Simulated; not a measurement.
input.yaml

```yaml
crystal:
  lattice:
    - [4.4231329336, 0.0, 0.0]
    - [-2.2115664668, 3.8305454848, 0.0]
    - [0.0, 0.0, 2.7308765791]
  atoms:
    - { symbol: Ti, position: [1.0, 0.0, 0.0] }
    - { symbol: Ti, position: [0.3333333333, 0.6666666667, 0.5] }
    - { symbol: Ti, position: [0.6666666667, 0.3333333333, 0.5] }
hamiltonian:
  xc: revpbe
  pseudopotentials:
    kind: paw
    paw:
      Ti: "pseudopotentials/Ti.paw"
basis:
  ecutwfc: 420
  fft_grid_basis: typed
kpoints:
  mp_grid: { grid: [9, 9, 12], shift: [0, 0, 0] }
magnetization:
  spin_polarized: false
scf:
  occupations: { method: fermi_dirac, width: 0.1 }
  lower_state_search: "off"
output:
  stress: true
  write_density: true
  write_potential: true
  elf: true
  volumetric_format: npy
```

and its output:

```
Engine: dft, x86_64-unknown-linux-gnu
Pseudopotentials: kind: paw
Pseudopotential: Ti, paw, valence charge 12, recommended cutoff 420 eV (normal) 
Functional definition: revPBE
  parameter kappa = 1.245
  parameter beta = 0.06672455060314922
  exchange = pbe_x(kappa = kappa, mu = beta*pi^2/3)
  correlation = pbe_c(beta = beta)
Crystal: 3 atoms, lattice volume = 46.269 Å³
Basis set: ecut = 420 eV, 939 PW (Γ)
Bands: 22, of which v1, the nominal top of the filled ones, is band 18 counted from 1 (17 counted from 0)
Symmetry: 24 space group operations
Space group: P6/mmm (ITA 191), of the structure as read, at distance tolerance 3.6e-5 Å
k-points: 84 of 972
Non-local potential: Ti, projectors of the file, l = 0: 3, l = 1: 2, l = 2: 3, l = 3: 1
PAW form: soft (Blöchl's): semilocal exchange-correlation on the pseudo side does not see the compensation charge
PAW frozen core: Ti, regenerated for the run's functional, and the local potential with it (the file was generated under x = pbe(κ = 0.804, μ = 0.2195149727645171), c = pbe(β = 0.06672455060314922))
PAW one-centre angular grid: Ti, 590 points (default); XC on 64 Gauss nodes
Initial density: superposition of atomic densities (neutral atoms: chi_scale 0, normalization atom), corrected by the library's trained network
Initial wavefunctions: pseudopotential atomic-orbital guess
Functional: x = revpbe(κ = 1.245, μ = 0.2195149727645171), c = pbe(β = 0.06672455060314922)
SCF iter   1: F=—  HF=-7508.120464 eV  |F-HF|=—  |Δ(HF+E_count)|=         —  Δρ=8.40e-3  dr2=2.86e-2  ethr=1.77e-3  ⟨swp⟩=4.0  Hψ=6289  notcnv=0
SCF iter   2: F=—  HF=-7508.114699 eV  |F-HF|=—  |Δ(HF+E_count)|=   5.76e-3  Δρ=4.46e-3  dr2=9.30e-3  ethr=7.95e-5  ⟨swp⟩=1.0  Hψ=2520  notcnv=0
SCF iter   3: F=—  HF=-7508.112682 eV  |F-HF|=—  |Δ(HF+E_count)|=   2.02e-3  Δρ=7.11e-4  dr2=3.07e-4  ethr=2.58e-5  ⟨swp⟩=2.1  Hψ=2829  notcnv=0
SCF iter   4: F=—  HF=-7508.112668 eV  |F-HF|=—  |Δ(HF+E_count)|=   1.47e-5  Δρ=1.64e-4  dr2=2.11e-5  ethr=8.53e-7  ⟨swp⟩=2.0  Hψ=2352  notcnv=0
SCF iter   5: F=—  HF=-7508.112668 eV  |F-HF|=—  |Δ(HF+E_count)|=   2.29e-7  Δρ=5.95e-5  dr2=3.00e-6  ethr=5.87e-8  ⟨swp⟩=1.4  Hψ=1883  notcnv=0
SCF iter   6: F=—  HF=-7508.112667 eV  |F-HF|=—  |Δ(HF+E_count)|=   2.24e-7  Δρ=1.27e-5  dr2=1.17e-7  ethr=8.34e-9  ⟨swp⟩=1.7  Hψ=1931  notcnv=0
SCF iter   7: F=-7508.112667 eV  HF=-7508.112667 eV  |F-HF|=4.21e-10  |Δ(HF+E_count)|=   9.60e-9  Δρ=1.39e-6  dr2=9.32e-10  ethr=2.78e-10  ⟨swp⟩=6.1  Hψ=9289  notcnv=0
SCF 1 converged in 7 iterations: F = -7508.112667 eV  dr2 = 9.32e-10
SCF converged after 7 iterations
Free energy (F): -7508.112667 eV
Harris-Foulkes:  -7508.112667 eV  (|F-HF|=4.21e-10)
Internal energy: -7508.020226 eV  (E = F + TS)
E sigma→0 (E₀):  -7508.066447 eV
Entropy (-TS):   -0.092441 eV (-30.814 meV/atom)
Fermi energy:    15.288854 eV
--- Per-component energies (eV) ---
  E_band       = -397.784708
  E_kinetic    = 827.343732
  E_local      = -2248.954591  (includes V_loc(G=0)·N_el)
  E_nonlocal   = 23.111317
  E_hartree    = 942.707198
  E_xc         = -295.962810
  E_vxc        = -370.105498  (∫ρ·V_xc dr)
  E_paw        = -3153.564980  (= ΣΔE_a)
  E_vpaw       = -514.594376  (= ΣTr[D̂ρ^β])
  E_aug_tail   = 0.000358  (compensation charges beyond the density's cutoff)
  E_ewald      = -3602.587066
  E_core_change = -0.113384  (= ΣΔE_core)
  E_smearing   = -0.092441  (= −TS)
  E_closure    = -0.000000  (closes the sum)
  Σ components = -7508.112667   (vs F -7508.112667, Δ=0.00e0)
--- Stress (GPa, compression-positive) ---
       16.768236      -0.000000       0.000000
        0.000000      16.768236       0.000000
       -0.000000       0.000000      17.853841
  P = ⅓ Tr σ = 17.1301 GPa (171.301 kbar)
--- Band table (eV; the first three rows and the last of 84) ---
  k-point 0: bands = ["-41.4155", "-41.1742", "-40.9577", "-17.7316", "-17.7316", "-17.7262", "-17.7262", "-17.2595", "-17.0259", "-16.9358", "-16.9119", "-16.9119", "9.0271", "13.0740", "14.5856", "14.5856", "14.6555", "14.6555", "15.3103", "16.0573", "16.7458", "16.7458"]
  k-point 1: bands = ["-41.4077", "-41.1707", "-40.9525", "-17.7214", "-17.7214", "-17.7201", "-17.7201", "-17.2994", "-17.0744", "-16.9757", "-16.9134", "-16.9134", "9.2014", "13.2196", "14.4499", "14.4499", "14.5644", "14.5644", "15.5448", "16.2121", "16.6886", "16.6886"]
  k-point 2: bands = ["-41.3861", "-41.1616", "-40.9380", "-17.7036", "-17.7036", "-17.6931", "-17.6931", "-17.4066", "-17.2066", "-17.0839", "-16.9180", "-16.9180", "9.7026", "13.5981", "14.0951", "14.0951", "14.3239", "14.3239", "16.2217", "16.6324", "16.6324", "16.6705"]
  k-point 83: bands = ["-41.2908", "-41.0049", "-41.0049", "-18.0215", "-17.7880", "-17.7880", "-17.5067", "-17.4178", "-17.4178", "-17.2937", "-17.2937", "-16.8408", "12.3169", "13.7761", "13.7761", "14.0754", "14.0754", "14.2420", "16.0208", "16.0208", "16.1989", "16.1989"]
```

Cost: the revPBE equation of state behind this (3 atoms in its input) needed 1.7 s on 2 threads (processor not recorded). The program was a development build.
